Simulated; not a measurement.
The calculation used DFT PBE, scalar-relativistic, plane waves, PAW. Settings: cutoff 420 eV, Γ-centred meshes spaced at most about 0.3 Å⁻¹, and about 0.25 Å⁻¹ or finer for metals (2π included), Gaussian smearing. No spin polarisation.

Temperature and zero-point effects are left out.

Two relaxed structures of Si3Sn:

A.

```cif
data_structure
_symmetry_space_group_name_H-M 'P4/mmm'
_symmetry_Int_Tables_number 123
_cell_length_a 3.2840
_cell_length_b 3.2840
_cell_length_c 6.7770
_cell_angle_alpha 90.000
_cell_angle_beta 90.000
_cell_angle_gamma 90.000
_cell_volume 73.09
loop_
_atom_site_label
_atom_site_type_symbol
_atom_site_symmetry_multiplicity
_atom_site_Wyckoff_symbol
_atom_site_fract_x
_atom_site_fract_y
_atom_site_fract_z
_atom_site_occupancy
Si1 Si 2 g 0.00000 0.00000 0.81383 1
Si2 Si 1 c 0.50000 0.50000 0.00000 1
Sn1 Sn 1 d 0.50000 0.50000 0.50000 1
```

B.

```cif
data_structure
_symmetry_space_group_name_H-M 'P4/nmm:1'
_symmetry_Int_Tables_number 129
_cell_length_a 5.0235
_cell_length_b 5.0235
_cell_length_c 6.5689
_cell_angle_alpha 90.000
_cell_angle_beta 90.000
_cell_angle_gamma 90.000
_cell_volume 165.77
loop_
_atom_site_label
_atom_site_type_symbol
_atom_site_symmetry_multiplicity
_atom_site_Wyckoff_symbol
_atom_site_fract_x
_atom_site_fract_y
_atom_site_fract_z
_atom_site_occupancy
Si1 Si 4 f 0.00000 0.00000 0.82118 1
Si2 Si 2 c 0.50000 0.00000 0.74456 1
Sn1 Sn 2 c 0.00000 0.50000 0.66051 1
```

**Question.** Which would you expect to be lower, and how large is the difference?

**Answer.** B is lower, by 78 meV/atom. A has space group P4/mmm (No. 123), 18.3 Å³/atom and no gap on its mesh; B has space group P4/nmm (No. 129), 20.7 Å³/atom and no gap. Counting Si atoms around Sn (those within 1.25 times the shortest such distance or 1.15 times the sum of covalent radii, 1.27 where that leaves under three; the shortest distance is added where it exceeds 1.18 times the sum of covalent radii), A has Sn 10 from 3.1 Å and B has Sn 5. The lower one is the more open, so pressure narrows the difference. Even the lower one lies +0.35 eV/atom against the reference forms of the elements (uncorrected), so neither is stable at this level. Origin: A, invented; B, invented, then shaken at random and relaxed again. The lowest form computed isn't among them: it has Si and Sn ordered on diamond sites, space group P-4m2 (No. 115), 23.9 Å³/atom and lies 226 meV/atom below the best shown.

Cells relaxed within their symmetry can be saddle points. Some types were kept out of the candidates beforehand, so the set may lack a known form.
